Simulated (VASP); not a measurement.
# MoS2 in VASP: single point with PBEsol

Aim: the single point of MoS2 with PBEsol.

All numbers are computed with VASP 6.6.1; they aren't measurements. Logs are shortened: lines on timing, memory, paths and dates and some standing lists are left out, and cuts for length are marked.

## (1) The structure

The cell holds a slab with vacuum, 3 atoms: a = 3.141 Å, b = 3.141 Å, c = 25.473 Å, α = 90.00°, β = 90.00°, γ = 120.00°.

The cell was built by a generator and needn't be a form met in nature.

## (2) Single point, PBEsol

File INCAR:

```
SYSTEM = MoS2
ALGO = Normal ; DIPOL = 0.5 0.5 0.637
EDIFF = 1E-6 ; ENCUT = 520
GGA = PS ; IDIPOL = 3
ISIF = 2 ; ISMEAR = 0
LASPH = .True. ; LCHARG = .False.
LDIPOL = .True. ; LREAL = .False.
LWAVE = .False. ; NBANDS = 20
NELM = 100 ; PREC = Accurate
SIGMA = 0.04
```

File KPOINTS:

```
k-points
0
Gamma
  12 12 1
  0 0 0
```

File POSCAR:

```
MoS2
1.0
    3.1405518056      0.0000000000      0.0000000000
   -1.5702759028      2.7197976456      0.0000000000
    0.0000000000      0.0000000000     25.4727677506
S Mo
2 1
Direct
    0.6666666667      0.3333333333      0.5756611436
    0.6666666667      0.3333333333      0.6989971760
    0.0000000000      1.0000000000      0.6377670057
```

Potentials or basis: VASP PAW PBE potentials, release 64 (S, Mo_sv).

The run is started by

```bash
$ cat potpaw_PBE.64/S/POTCAR potpaw_PBE.64/Mo_sv/POTCAR > POTCAR
$ mpirun -np 1 vasp_std > vasp.out
```

OUTCAR:

```text
SYSTEM = MoS2
   EDIFF = 1E-6
   ENCUT = 520
   GGA = PS
   ISIF = 2
   ISMEAR = 0
   LASPH = .True.
   LREAL = .False.
   NELM = 100
   PREC = Accurate

 ion  position               nearest neighbor table
   1  0.667  0.333  0.576-   3 2.41   3 2.41   3 2.41
   2  0.667  0.333  0.699-   3 2.39   3 2.39   3 2.39
   3  0.000  0.000  0.638-   2 2.39   2 2.39   2 2.39   1 2.41   1 2.41   1 2.41

  LATTYP: Found a hexagonal cell.
 ALAT       =     3.1405518056
 C/A-ratio  =     8.1109210506

  Lattice vectors:

 A1 = (   3.1405518056,   0.0000000000,   0.0000000000)
 A2 = (  -1.5702759028,   2.7197976456,   0.0000000000)
 A3 = (   0.0000000000,   0.0000000000,  25.4727677506)

Analysis of symmetry for initial positions (statically):
=====================================================================
 Subroutine PRICEL returns:
 Original cell was already a primitive cell.

 Routine SETGRP: Setting up the symmetry group for a
 hexagonal supercell.

 Subroutine GETGRP returns: Found  6 space group operations
 (whereof  6 operations were pure point group operations)
 out of a pool of 24 trial point group operations.

The static configuration has the point symmetry C_3v.

Analysis of symmetry for dynamics (positions and initial velocities):
=====================================================================
 Subroutine PRICEL returns:
 Original cell was already a primitive cell.

 Routine SETGRP: Setting up the symmetry group for a
 hexagonal supercell.

 Subroutine GETGRP returns: Found  6 space group operations
 (whereof  6 operations were pure point group operations)
 out of a pool of 24 trial point group operations.

The dynamic configuration has the point symmetry C_3v.

 Subroutine INISYM returns: Found  6 space group operations
 (whereof  6 operations are pure point group operations),
 and found     1 'primitive' translations

----------------------------------------------------------------------------------------

                                     Primitive cell

  volume of cell :     217.5799

  direct lattice vectors                    reciprocal lattice vectors
     3.140551806  0.000000000  0.000000000     0.318415381  0.183837206  0.000000000
    -1.570275903  2.719797646  0.000000000     0.000000000  0.367674412  0.000000000
     0.000000000  0.000000000 25.472767751     0.000000000  0.000000000  0.039257611

  length of vectors
     3.140551806  3.140551806 25.472767751     0.367674412  0.367674412  0.039257611

  position of ions in fractional coordinates (direct lattice)
     0.666666667  0.333333333  0.575661144
     0.666666667  0.333333333  0.698997176
     0.000000000  0.000000000  0.637767006

  ion indices of the primitive-cell ions
   primitive index   ion index
                 1           1
                 2           2
                 3           3

----------------------------------------------------------------------------------------

 KPOINTS: k-points

Automatic generation of k-mesh.
 Grid dimensions read from file:
 generate k-points for:   12   12    1

 Generating k-lattice:

  Cartesian coordinates                     Fractional coordinates (reciprocal lattice)
     0.026534615  0.015319767  0.000000000     0.083333333  0.000000000  0.000000000
     0.000000000  0.030639534  0.000000000     0.000000000  0.083333333  0.000000000
     0.000000000  0.000000000  0.039257611     0.000000000  0.000000000  1.000000000

  Length of vectors
     0.030639534  0.030639534  0.039257611

  Shift w.r.t. Gamma in fractional coordinates (k-lattice)
     0.000000000  0.000000000  0.000000000

 Subroutine IBZKPT returns following result:
 ===========================================

 Found     19 irreducible k-points:

 Following reciprocal coordinates:
            Coordinates               Weight
  0.000000  0.000000  0.000000      1.000000
  0.083333 -0.000000  0.000000      6.000000
  0.166667  0.000000  0.000000      6.000000
  0.250000  0.000000  0.000000      6.000000
  0.333333  0.000000  0.000000      6.000000
  0.416667  0.000000  0.000000      6.000000
[... 11 lines left out ...]
  0.333333  0.250000  0.000000     12.000000
  0.333333  0.333333  0.000000      2.000000
   k-points           NKPTS =     19   k-points in BZ     NKDIM =     19   number of bands    NBANDS=     20
   number of dos      NEDOS =    301   number of ions     NIONS =      3
   total plane-waves  NPLWV = 110592
   dimension x,y,z NGX =    24 NGY =   24 NGZ =  192
   dimension x,y,z NGXF=    48 NGYF=   48 NGZF=  384
   ions per type =               2   1
   NGX,Y,Z   is equivalent  to a cutoff of  12.70, 12.70, 12.53 a.u.
   NGXF,Y,Z  is equivalent  to a cutoff of  25.41, 25.41, 25.06 a.u.
 SYSTEM =  MoS2
   PREC   = accura    normal or accurate (medium, high low for compatibility)
   ISTART =      0    job   : 0-new  1-cont  2-samecut
   ICHARG =      2    charge: 1-file 2-atom 10-const
   ISPIN  =      1    spin polarized calculation?
   LNONCOLLINEAR =      F non collinear calculations
   LSORBIT =      F    spin-orbit coupling
   LASPH  =      T    aspherical Exc in radial PAW
   ENCUT  =  520.0 eV  38.22 Ry    6.18 a.u.   5.84  5.84 47.36*2*pi/ulx,y,z
   NELM   =    100;   NELMIN=  2; NELMDL= -5     # of ELM steps
   EDIFF  = 0.1E-05   stopping-criterion for ELM
   LREAL  =      F    real-space projection
   EDIFFG = 0.1E-04   stopping-criterion for IOM
   NSW    =      0    number of steps for IOM
   IBRION =     -1    ionic relax: 0-MD 1-quasi-New 2-CG
   NFREE  =      0    steps in history (QN), initial steepest desc. (CG)
   ISIF   =      2    stress and relaxation
   ISYM   =      2    0-nonsym 1-usesym 2-fastsym
   POTIM  = 0.5000    time-step for ionic-motion
   TEBEG  =    0.0;   TEEND  =   0.0 temperature during run
   PSTRESS=    0.0 pullay stress
   NELECT =      26.0000    total number of electrons
   NUPDOWN=      -1.0000    fix difference up-down
   EMIN   =  10.00;   EMAX   =-10.00  energy-range for DOS
   EFERMI =   0.00;   METHOD = LEGACY
   ISMEAR =     0;   SIGMA  =   0.04  broadening in eV -4-tet -1-fermi 0-gaus
   EFERMI_NEDOS =   21; number of points for ismear=-14 and -15
   IALGO  =     38    algorithm
   IMIX   =      4    mixing-type and parameters
     AMIX     =   0.40;   BMIX     =  1.00
     AMIX_MAG =   1.60;   BMIX_MAG =  1.00
  volume/ion in A,a.u.               =      72.53       489.43
  Fermi-wavevector in a.u.,A,eV,Ry     =   0.806355  1.523790  8.846626  0.650209
  Thomas-Fermi vector in A             =   1.914772
   LORBIT       =      0    0 simple, 1 ext, 2 COOP (PROOUT), +10 PAW based schemes
   GGA     = PS    functional components
   LHFCALC =     F    Hartree Fock is set to
   AEXX    =    0.0000 exact exchange contribution
   IVDW    =     0    specifies the selected vdW correction
   LEPSILON=     F    determine dielectric tensor
   LRPA    =     F    only Hartree local field effects (RPA)
 non-spin polarized calculation
 Gauss-broadening in eV      SIGMA  =   0.04
  energy-cutoff  :      520.00
  volume of cell :      217.58
 maximum number of plane-waves:      5890
 NGX is ok and might be reduce to    24
   NGX = 11   NGY = 11   NGZ = 95

 dipolmoment           0.000000      0.000000     -0.000437 electrons x Angstroem

 number of electron      26.0000002 magnetization

 dipolmoment           0.000000      0.000000      0.000799 electrons x Angstroem

 Free energy of the ion-electron system (eV)
  ---------------------------------------------------
  ext. energy  EPLUGINS =         0.00000000
  ---------------------------------------------------
  free energy    TOTEN  =       -23.42023012 eV

  energy without entropy =      -23.42023012  energy(sigma->0) =      -23.42023012

 E-fermi :  -2.4967     XC(G=0):  -3.0617

 val. band max:       -2.7983007586   @ k =   0.3333   0.3333   0.0000
 cond. band min:      -0.9654638264   @ k =   0.3333   0.3333   0.0000
 fundamental gap:      1.8328369323
 Fermi energy:        -2.4967238984

 k-point     1 :       0.0000    0.0000    0.0000
  band No.  band energies     occupation
      1     -63.5152      2.00000
      2     -37.7230      2.00000
      3     -37.4566      2.00000
      4     -37.4566      2.00000
      5     -16.9930      2.00000
      6     -15.6756      2.00000
[... 12 lines left out ...]
     19       2.8360      0.00000
     20       3.2593      0.00000

 k-point     2 :       0.0833   -0.0000    0.0000
  band No.  band energies     occupation
      1     -63.5121      2.00000
      2     -37.7171      2.00000
      3     -37.4862      2.00000
      4     -37.4633      2.00000
      5     -16.8836      2.00000
      6     -15.6293      2.00000
[... 12 lines left out ...]
     19       2.9761      0.00000
     20       3.4237      0.00000

 k-point     3 :       0.1667    0.0000    0.0000
  band No.  band energies     occupation
      1     -63.5039      2.00000
      2     -37.7012      2.00000
      3     -37.5664      2.00000
      4     -37.4815      2.00000
      5     -16.5719      2.00000
      6     -15.4976      2.00000
[... 12 lines left out ...]
     19       3.3849      0.00000
     20       3.8504      0.00000

 k-point     4 :       0.2500    0.0000    0.0000
  band No.  band energies     occupation
      1     -63.4926      2.00000
      2     -37.6795      2.00000
      3     -37.6744      2.00000
      4     -37.5064      2.00000
      5     -16.1084      2.00000
      6     -15.3033      2.00000
[... 12 lines left out ...]
     19       4.0228      0.00000
     20       4.5257      0.00000

 k-point     5 :       0.3333    0.0000    0.0000
  band No.  band energies     occupation
      1     -63.4813      2.00000
      2     -37.7808      2.00000
      3     -37.6575      2.00000
      4     -37.5311      2.00000
      5     -15.5840      2.00000
      6     -15.0882      2.00000
[... 12 lines left out ...]
     19       4.7104      0.00000
     20       5.1250      0.00000

 k-point     6 :       0.4167    0.0000    0.0000
  band No.  band energies     occupation
      1     -63.4730      2.00000
      2     -37.8575      2.00000
      3     -37.6414      2.00000
      4     -37.5491      2.00000
      5     -15.1428      2.00000
      6     -14.9131      2.00000
[... 12 lines left out ...]
     19       4.9586      0.00000
     20       5.1975      0.00000

 k-point     7 :       0.5000    0.0000    0.0000
  band No.  band energies     occupation
      1     -63.4699      2.00000
      2     -37.8854      2.00000
      3     -37.6355      2.00000
      4     -37.5557      2.00000
      5     -14.9655      2.00000
      6     -14.8430      2.00000
[... 12 lines left out ...]
     19       5.0595      0.00000
     20       5.4895      0.00000
[... 162 lines left out ...]
 k-point    15 :       0.3333    0.1667    0.0000
  band No.  band energies     occupation
      1     -63.4699      2.00000
      2     -37.8319      2.00000
      3     -37.6355      2.00000
      4     -37.6116      2.00000
      5     -14.9891      2.00000
      6     -14.8255      2.00000
[... 12 lines left out ...]
     19       5.8802      0.00000
     20       5.9220      0.00000

 k-point    16 :       0.4167    0.1667    0.0000
  band No.  band energies     occupation
      1     -63.4673      2.00000
      2     -37.8504      2.00000
      3     -37.6304      2.00000
      4     -37.6232      2.00000
      5     -14.8359      2.00000
      6     -14.7563      2.00000
[... 12 lines left out ...]
     19       6.3748      0.00000
     20       6.4446      0.00000

 k-point    17 :       0.2500    0.2500    0.0000
  band No.  band energies     occupation
      1     -63.4699      2.00000
      2     -37.8065      2.00000
      3     -37.6378      2.00000
      4     -37.6356      2.00000
      5     -14.9969      2.00000
      6     -14.8195      2.00000
[... 12 lines left out ...]
     19       5.6331      0.00000
     20       5.9423      0.00000

 k-point    18 :       0.3333    0.2500    0.0000
  band No.  band energies     occupation
      1     -63.4658      2.00000
      2     -37.8118      2.00000
      3     -37.6807      2.00000
      4     -37.6275      2.00000
      5     -14.7627      2.00000
      6     -14.7015      2.00000
[... 12 lines left out ...]
     19       5.4621      0.00000
     20       6.5591      0.00000

 k-point    19 :       0.3333    0.3333    0.0000
  band No.  band energies     occupation
      1     -63.4643      2.00000
      2     -37.7791      2.00000
      3     -37.7314      2.00000
      4     -37.6246      2.00000
      5     -14.6886      2.00000
      6     -14.6420      2.00000
[... 12 lines left out ...]
     19       4.7806      0.00000
     20       6.8535      0.00000

------------------------ aborting loop because EDIFF is reached ----------------------------------------

 vacuum level on the upper side and lower side of the slab       (xc-potential included)         0.001        -0.016

  FORCE on cell =-STRESS in cart. coord.  units (eV):
  Direction    XX          YY          ZZ          XY          YZ          ZX
  --------------------------------------------------------------------------------------
  -------------------------------------------------------------------------------------
  Total       -0.2573963     -0.2573963     -0.7658687      0.0000000     -0.0000000      0.0000000
  in kB       -1.8953710     -1.8953710     -5.6395729      0.0000000     -0.0000000      0.0000000
  external PRESSURE =      -3.1434383 kB  Pullay stress =       0.0000000 kB

 VOLUME and BASIS-vectors are now :
 -----------------------------------------------------------------------------
  energy-cutoff  :      520.00
  volume of cell :      217.58
      direct lattice vectors                 reciprocal lattice vectors
     3.140551806  0.000000000  0.000000000     0.318415381  0.183837206  0.000000000
    -1.570275903  2.719797646  0.000000000     0.000000000  0.367674412  0.000000000
     0.000000000  0.000000000 25.472767751     0.000000000  0.000000000  0.039257611

 POSITION                                       TOTAL-FORCE (eV/Angst)
 -----------------------------------------------------------------------------------
      1.57028      0.90660     14.66368         0.000000     -0.000000      0.405223
      1.57028      0.90660     17.80539        -0.000000      0.000000     -0.064254
      0.00000      0.00000     16.24569         0.000000     -0.000000     -0.340969
 -----------------------------------------------------------------------------------
    total drift:                               -0.000000      0.000000      0.000106

  FREE ENERGIE OF THE ION-ELECTRON SYSTEM (eV)
  ---------------------------------------------------
  free  energy   TOTEN  =       -23.4202301204 eV

  energy  without entropy=      -23.4202301204  energy(sigma->0) =      -23.42023012

 vacuum level on the upper side and lower side of the slab         3.119         3.102
```

It took 54 s on 1 thread of Intel Xeon 6975P-C (Granite Rapids), shared host; peak memory 0.34 GiB.

Results:

* Free energy: -23.4202 eV
* Largest force: 0.405 eV/Å
* Band gap on the k mesh: 1.83 eV, direct

Forces on the atoms (eV/Å):
```
S    0.000  0.000  0.405
S    0.000  0.000 -0.064
Mo   0.000  0.000 -0.341
```

Caveat: the PAW data sets were made with another functional, which shifts forces and pressure a little.
